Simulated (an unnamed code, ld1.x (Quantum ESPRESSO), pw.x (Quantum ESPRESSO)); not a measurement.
# From atom to crystal: PAW potential for B

B (Z = 5), PAW, made with ld1.x (Quantum ESPRESSO) 7.5 (PBEsol, scalar-relativistic). Core [He], reference 2s2 2p1. Waves: 2s (bound): rcut 1.45, rcutus 1.70 bohr; 2s channel at 0.7 Ry: rcut 1.45, rcutus 1.70 bohr; 2p (bound): rcut 2.70, rcutus 2.90 bohr; 2p channel at 0.5 Ry: rcut 2.70, rcutus 2.90 bohr; 3d channel at 0.1 Ry: rcut 2.20, rcutus 2.45 bohr. Local part: all-electron potential smoothed inside 1.60 bohr (lloc = -1). Core correction: none. Augmentation charge: GAUSS, radius 1.10 bohr.

Atomic tests: configuration tests: test run stopped at test 1 of 7 (negative rho); lowest eigenvalue of the overlap operator: -0.27 (d channel); it is negative, so in a basis up to 400 Ry S is not positive definite.

Crystal test: bcc B in pw.x 7.5, no spin, 18³ k-points, Fermi–Dirac smearing 0.01 Ry, cutoffs 40/320 Ry. The lattice is a test structure that the element need not adopt, and mesh and smearing are coarse.

pw.x input:

```
&control
  calculation='scf', prefix='x', pseudo_dir='./', outdir='./tmp', tstress=.true., disk_io='none'
/
&system
  ibrav=0, nat=1, ntyp=1, ecutwfc=40, ecutrho=320, nbnd=8,
  occupations='smearing', smearing='fd', degauss=0.01
/
&electrons
  conv_thr=1e-09, mixing_beta=0.4, electron_maxstep=70
/
ATOMIC_SPECIES
B 1.0 B.UPF
CELL_PARAMETERS angstrom
  -1.15091295 1.15091295 1.15091295
  1.15091295 -1.15091295 1.15091295
  1.15091295 1.15091295 -1.15091295
ATOMIC_POSITIONS crystal
B 0.0000 0.0000 0.0000
K_POINTS automatic
18 18 18 0 0 0
```

```bash
pw.x < B.scf.in > B.scf.out
```

**Question.** How does the run end?

**Answer.** Failed (cdiaghg: S matrix not positive definite). The atomic test gives a lowest overlap eigenvalue of -0.27 in the d channel. The largest radius (2.90 bohr) exceeds half the bond length (1.88 bohr), so the spheres overlap, which is one possible source of error among others. The ghost test of this file was not conclusive. Its overlap operator is not positive definite. Atomic configuration tests: test run stopped at test 1 of 7 (negative rho). The log shows:

```
Message from routine setup:
     using ibrav=0 with symmetry is DISCOURAGED, use correct ibrav instead
     lattice parameter (alat)  =       3.7671  a.u.
     unit-cell volume          =      41.1513 (a.u.)^3
     number of electrons       =         3.00
     number of Kohn-Sham states=            8
     kinetic-energy cutoff     =      40.0000  Ry
     charge density cutoff     =     320.0000  Ry
     scf convergence threshold =      1.0E-09
     Exchange-correlation= SLA  PW   PSX  PSC
     number of k points=   195  Fermi-Dirac smearing, width (Ry)=  0.0100
     iteration #  1     ecut=    40.00 Ry     beta= 0.40
     total energy              =     -11.01974179 Ry
     estimated scf accuracy    <       0.23119986 Ry
     iteration #  2     ecut=    40.00 Ry     beta= 0.40
     Error in routine cdiaghg (32):
     S matrix not positive definite
```
